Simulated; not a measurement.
**CoN: levels along high-symmetry lines**

```
Co N
1.0
     0.00000    2.12391    2.12391
     2.12391    0.00000    2.12391
     2.12391    2.12391    0.00000
Co N
1 1
Direct
  0.00000 0.00000 0.00000
  0.25000 0.25000 0.25000
```

Atoms are numbered in the order listed.

The structure comes from a relaxation in the same program, started in the zincblende type, and has space group F-43m. Whether it is a known phase or the ground state wasn't checked.

These are results of an electronic-structure code, DFT, PBE, all-electron LAPW, scalar-relativistic, not measurements.

The runs use a Γ-centred 16×16×16 k mesh, Fermi–Dirac smearing of 0.03 eV, basis error target 0.5 meV/atom, spin-polarised from start moments Co1 2 μB (the moments died away, and the run ended non-magnetic).

Points in fractions of the reciprocal vectors of this cell: Γ (0, 0, 0), X (-0.5, -0.5, 0), U (-0.375, -0.375, 0.25), K (-0.375, 0, 0.375), L (0, 0, 0.5), W (-0.5, -0.25, 0.25). The path joins them by straight lines in the order Γ–X–U–K–Γ–L–W–X; legs that retrace an earlier one aren't tabulated. Energies are in eV from the Fermi level.

Is there a gap?

none: bands cross the Fermi level, a metal.

List the levels between -20 and 10 eV at the symmetry points.


Γ: -17.22, -5.85 (×3), -1.91 (×2), 3.14 (×3), 3.73
X: -15.11, -7.45, -4.43 (×2), -2.62, -1.43, -0.55, -0.41 (×2), 7.22
U: -15.16, -6.86, -5.03, -4.74, -2.82, -1.73, -1.01, -0.05, 0.45, 8.39
K: -15.16, -6.86, -5.03, -4.74, -2.82, -1.73, -1.01, -0.05, 0.45, 8.39
L: -15.61, -7.11, -5.39 (×2), -1.67 (×2), -1.24, 1.65 (×2), 8.40
W: -15.12, -6.60, -5.41, -4.41, -2.78, -1.99, -1.14, -0.49, 0.65, 8.98

The run behind this (2 atoms in its input) took 2.2 min on one thread (processor not recorded). The program was a development build.
